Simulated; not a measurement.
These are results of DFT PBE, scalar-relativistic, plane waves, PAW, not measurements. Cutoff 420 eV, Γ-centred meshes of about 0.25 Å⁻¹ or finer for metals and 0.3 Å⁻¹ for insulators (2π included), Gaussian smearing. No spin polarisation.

Relaxed structures of Be₂CdS₃, with energies over the first row. Coordination counts S atoms around Be and Cd (those within 1.25 times the shortest such distance or 1.15 times the sum of covalent radii).

```csv
#,form,sites,V (Å³/atom),coordination,ΔE (meV/atom)
1,Cmc2_1,"Be 8b; Cd 4a; S 8b, 4a",17.5,"Be 4, Cd 4",0
2,Cc,"Be 4a, 4a; Cd 4a; S 4a, 4a, 4a",17.6,"Be 4, Cd 4",27
3,I-4m2,"Be 4e; Cd 2a; S 4f, 2d",17.8,"Be 4, Cd 4",50
```

A further structure, relaxed alike:

```cif
data_structure
_symmetry_space_group_name_H-M 'Imm2'
_symmetry_Int_Tables_number 44
_cell_length_a 3.6158
_cell_length_b 11.0075
_cell_length_c 5.2987
_cell_angle_alpha 90.000
_cell_angle_beta 90.000
_cell_angle_gamma 90.000
_cell_volume 210.89
loop_
_atom_site_label
_atom_site_type_symbol
_atom_site_symmetry_multiplicity
_atom_site_Wyckoff_symbol
_atom_site_fract_x
_atom_site_fract_y
_atom_site_fract_z
_atom_site_occupancy
Be1 Be 4 d 0.50000 0.17215 0.50157 1
Cd1 Cd 2 a 0.00000 0.00000 0.00901 1
S1 S 4 d 0.50000 0.31027 0.78107 1
S2 S 2 b 0.50000 0.00000 0.67571 1
```

Task: Place it among the others.

Result: It falls between rows 1 and 2, 21 meV/atom above row 1, with space group Imm2 (No. 44) and 17.6 Å³/atom. Counting S atoms around Be and Cd, this cell and row 1 both have Be 4, Cd 4. Be is surrounded by 4 S at 2.11–2.16 Å; Cd is surrounded by 4 S at 2.53–2.54 Å; around S on a site of symmetry m lie 3 Be at 2.12–2.16 Å and 1 Cd at 2.54 Å; S on a site of symmetry mm2 is surrounded by 2 Be at 2.11 Å and 2 Cd at 2.53 Å.

With atoms moved at random, row 1, row 2 and the further cell came back. Row 3 had no clear such test and can be a saddle point.

Wall-clock times, where recorded: PBE cell relaxation (4 runs, 6 to 12 atoms), 81 to 99 s each on one thread; PBE phonon run, 5.5 min on 3 threads. They ran on Arm Neoverse V1. Launch command of the longest: `dft run input.yaml --threads 3 --pin off --max-ram 7680MiB --backend cpu --events-out ev --progress --plain --runs-dir out`. Each time covers all that its run computed. The hosts were shared, so the times are rough. The program was a development build.
